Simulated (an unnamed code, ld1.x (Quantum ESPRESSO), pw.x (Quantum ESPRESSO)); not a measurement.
# Rh (Z = 45): does the PAW potential hold in the solid?

rhodium, PAW, made with ld1.x (Quantum ESPRESSO) 7.5 (PBE, scalar-relativistic). Core [Ar] 3d10, reference 4s2 4p6 4d8 5s1 5p0. Waves: 4s (bound): rcut 1.35, rcutus 1.80 bohr; 5s (bound): rcut 1.35, rcutus 1.80 bohr; 4p (bound): rcut 1.45, rcutus 1.85 bohr; 5p (bound, empty): rcut 1.45, rcutus 1.85 bohr; 4d (bound): rcut 1.60, rcutus 2.20 bohr; 4d channel at -0.15 Ry: rcut 1.60, rcutus 2.20 bohr. Local part: all-electron potential smoothed inside 1.45 bohr (lloc = -1). Core correction: none. Augmentation charge: BESSEL, radius 1.05 bohr.

Atomic tests: configuration tests: 1 of 7 tests not solved or not reliable; lowest eigenvalue of the overlap operator: -0.28 (p channel); it is negative, so in a basis up to 400 Ry S is not positive definite.

Crystal test: fcc Rh in pw.x 7.5, no spin, 15³ k-points, Fermi–Dirac smearing 0.01 Ry, cutoffs 50/400 Ry. The lattice is a test structure that the element need not adopt, and mesh and smearing are coarse.

pw.x input:

```
&control
  calculation='scf', prefix='x', pseudo_dir='./', outdir='./tmp', tstress=.true., disk_io='none'
/
&system
  ibrav=0, nat=1, ntyp=1, ecutwfc=50, ecutrho=400, nbnd=17,
  occupations='smearing', smearing='fd', degauss=0.01
/
&electrons
  conv_thr=1e-09, mixing_beta=0.4, electron_maxstep=70
/
ATOMIC_SPECIES
Rh 1.0 Rh.UPF
CELL_PARAMETERS angstrom
  0.00000000 1.91847173 1.91847173
  1.91847173 0.00000000 1.91847173
  1.91847173 1.91847173 0.00000000
ATOMIC_POSITIONS crystal
Rh 0.0000 0.0000 0.0000
K_POINTS automatic
15 15 15 0 0 0
```

```bash
pw.x < Rh.scf.in > Rh.scf.out
```

How does the run end?

Failed (cdiaghg: S matrix not positive definite). The atomic test gives a lowest overlap eigenvalue of -0.28 in the p channel. The ghost test of this file was not conclusive. Its overlap operator is not positive definite. Atomic configuration tests: 1 of 7 tests not solved or not reliable. The log shows:

```
Message from routine setup:
     using ibrav=0 with symmetry is DISCOURAGED, use correct ibrav instead
     lattice parameter (alat)  =       5.1271  a.u.
     unit-cell volume          =      95.3000 (a.u.)^3
     number of electrons       =        17.00
     number of Kohn-Sham states=           17
     kinetic-energy cutoff     =      50.0000  Ry
     charge density cutoff     =     400.0000  Ry
     scf convergence threshold =      1.0E-09
     Exchange-correlation= SLA  PW   PBX  PBC
     number of k points=   120  Fermi-Dirac smearing, width (Ry)=  0.0100
     iteration #  1     ecut=    50.00 Ry     beta= 0.40
     Error in routine cdiaghg (53):
     S matrix not positive definite
```
